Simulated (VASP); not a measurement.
Results of a VASP single-point calculation on ZrS₂ (fluorite)

POSCAR

```
Zr S
 1.0000000000000000
     0.0000000000000000    3.1283643938528232    3.1283643938528232
     3.1283643938528232   -0.0000000000000000    3.1283643938528232
     3.1283643938528232    3.1283643938528232   -0.0000000000000000
 Zr  S
   1   2
Cartesian
 -0.0000000000000000  0.0000000000000000  0.0000000000000000
  1.5641821969264116  1.5641821969264116  1.5641821969264116
  4.6925465907792345  4.6925465907792345  4.6925465907792345
```

* gap between bands v and c: -0.14 eV (bands overlap: a metal)
* least direct gap: 0.01 eV

Band v is the last that the valence electrons fill when counted band by band, and c is the next. Levels in eV from the top of v:

```json
{"point": "Γ", "v−1": "-0.99", "v": "-0.99", "c": "-0.14", "c+1": "-0.14"}
{"point": "X", "v−1": "-0.04", "v": "-0.04", "c": "0.02", "c+1": "0.02"}
{"point": "W", "v−1": "-0.25", "v": "-0.25", "c": "0.72", "c+1": "0.72"}
{"point": "K", "v−1": "-0.50", "v": "-0.50", "c": "0.51", "c+1": "0.51"}
{"point": "L", "v−1": "-2.85", "v": "-2.85", "c": "0.34", "c+1": "0.34"}
```

Question: Which of these levels of theory gave these results?
A. HSE06
B. PBE0
C. PBE with spin–orbit coupling
D. PBE
E. r²SCAN
F. LDA
G. PBEsol

Answer: C.

The INCAR was:

```
LASPH = .TRUE.
NSW = 0
GGA_COMPAT = .FALSE.
NELM = 120
SIGMA = 0.02
LREAL = .FALSE.
NBANDS = 35
LCHARG = .FALSE.
ISIF = 2
MAGMOM = 0.0 0.0 0.0 0.0 0.0 0.0 0.0 0.0 0.0
GGA = PE
LWAVE = .FALSE.
ISMEAR = -1
IBRION = -1
ENCUT = 520
PREC = Accurate
LSORBIT = .TRUE.
EDIFF = 1E-7
```

Timing: the VASP run behind this (3 atoms in its input) took 1.9 min (wall time) on one MPI rank of Intel Xeon 6975P-C. The command was `mpirun -np 1 vasp_ncl`. The host was shared with other jobs, which can slow a run.
